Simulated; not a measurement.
Method: DFT PBE, scalar-relativistic, plane waves, PAW. Cutoff 420 eV, Γ-centred meshes of about 0.25 Å⁻¹ or finer for metals and 0.3 Å⁻¹ for insulators (2π included), Gaussian smearing. No spin polarisation.

Relaxed structures of ZnS7, with energies over the first row. Coordination counts S atoms around Zn (those within 1.25 times the shortest such distance or 1.15 times the sum of covalent radii; a plus sign parts nearer from farther groups).

| # | form | sites | V (Å³/atom) | coordination | ΔE (meV/atom) |
| --- | --- | --- | --- | --- | --- |
| 1 | P2 | Zn 1a; S 2e, 2e, 2e, 1b | 35.0 | Zn 2 | 0 |
| 2 | R3m | Zn 3a; S 9b, 9b, 3a | 26.6 | Zn 1+3 | 182 |

A further structure, relaxed alike:

```
Zn S
1.0
     4.78773    0.00000    0.00000
     0.00000    4.78773    0.00000
     0.00000    0.00000    8.57076
Zn S
1 7
Direct
  0.00000 0.00000 0.46115
  0.50000 0.00000 0.50562
  0.00000 0.50000 0.50562
  0.27568 0.27568 0.04051
  0.72432 0.72432 0.04051
  0.72432 0.27568 0.04051
  0.27568 0.72432 0.04051
  0.50000 0.50000 0.57012
```

Task: Place it among the others.

Result: It is the highest, 282 meV/atom above row 1, with space group P4mm (No. 99) and 24.6 Å³/atom. Counting S atoms around Zn, this cell has Zn 4 and row 1 has Zn 2. This cell and row 1 both hold S–S units of three or more atoms. Zn has 4 S at 2.42 Å; around S on a site of symmetry 2mm lie 2 Zn at 2.42 Å and 2 S at 2.46 Å; S on a site of symmetry m has 2 S at 2.15 Å; S on a site of symmetry 4mm has 4 S at 2.46 Å.

No dispersion correction is applied, so the spacing and binding between layers, chains or molecules are poorly described (P2, R3m, P4mm), and this can change margins and order among such cells. Row 1 has imaginary phonons (to 51i cm⁻¹), so it is a saddle point at this level. Other cells relaxed within their symmetry can be saddle points.

Wall-clock times, where recorded: PBE cell relaxation (3 runs, 8 atoms), 63 s to 1.9 min each on one thread; PBE phonon run, 13 min on 3 threads. They ran on Arm Neoverse V2. Launch command of the longest: `dft run input.yaml --threads 3 --pin off --max-ram 7680MiB --backend cpu --events-out ev --progress --plain --runs-dir out`. This isn't a like-for-like benchmark. The hosts were shared, so the times are rough. The program was a development build.
